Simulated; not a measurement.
**Ga₂S₃ under strain: Field gradients at the nuclei**

The cell is an entry of the Crystallography Open Database (COD), relaxed with PBE at fixed cell and then changed (z stretched by 1 %, ions relaxed).

```cif
data_structure
_symmetry_space_group_name_H-M 'P 1'
_symmetry_Int_Tables_number 1
_cell_length_a 6.4082
_cell_length_b 6.4082
_cell_length_c 7.0725
_cell_angle_alpha 116.441
_cell_angle_beta 116.441
_cell_angle_gamma 59.863
_cell_volume 215.48
loop_
_atom_site_label
_atom_site_type_symbol
_atom_site_fract_x
_atom_site_fract_y
_atom_site_fract_z
_atom_site_occupancy
Ga1 Ga 0.63828 0.44477 0.12468 1
Ga2 Ga 0.44477 0.63828 0.62468 1
Ga3 Ga 0.26852 0.13241 0.11598 1
Ga4 Ga 0.13241 0.26852 0.61598 1
S5 S 0.90888 0.07736 0.98303 1
S6 S 0.07736 0.90888 0.48303 1
S7 S 0.43621 0.23985 0.50084 1
S8 S 0.23985 0.43621 0.00084 1
S9 S 0.59426 0.75805 0.00827 1
S10 S 0.75805 0.59426 0.50827 1
```

Atom numbers follow the list; atoms alike are taken as one site, whose name carries the number of the first.

The numbers come from a DFT calculation (PBE, plane waves and PAW, scalar-relativistic, 420 eV cutoff, Γ-centred 8×8×7 k-points, Fermi–Dirac smearing 0.02 eV).

Conventions: |V_zz| ≥ |V_yy| ≥ |V_xx|, η = (V_xx − V_yy)/V_zz, C_Q = eQV_zz/h.

⁶⁹Ga: I = 3/2, Q = 171.0 mb; ³³S: I = 3/2, Q = -69.40 mb. Quadrupole moments are those of Pyykkö's year-2017 table.

| site | atoms (order as listed) | first shell | V_zz (10²¹ V/m²) | η | C_Q (MHz) |
| --- | --- | --- | --- | --- | --- |
| Ga1 | 1, 2 | 4 S at 2.21–2.34 Å | -5.39 | 0.30 | -22.3 |
| Ga3 | 3, 4 | 4 S at 2.22–2.35 Å | -5.68 | 0.19 | -23.5 |
| S5 | 5, 6 | 2 Ga at 2.21–2.22 Å, angle 105° | -15.38 | 0.49 | 25.8 |
| S7 | 7, 8 | 3 Ga at 2.32–2.35 Å | -9.64 | 0.11 | 16.2 |
| S9 | 9, 10 | 3 Ga at 2.33–2.34 Å | -9.86 | 0.07 | 16.5 |

At Ga1 and Ga3 V_zz points along its shortest bond, to S (within 4°) in each case. At S7 and S9 V_zz stands upright on the plane through its three neighbours (within 2°) in each case. At S5 V_zz stands upright on the plane of its two bonds (within 1°).

The relaxation (3 steps) took 2.4 min of wall time (8.8 min of CPU time) and 1.6 GiB at its peak, on 4 threads of Intel Xeon Platinum 8488C (Sapphire Rapids) (x86_64; 16 cores open to the job, memory cap 8.0 GiB, no GPU), a shared host with a load of 0.8 a core.
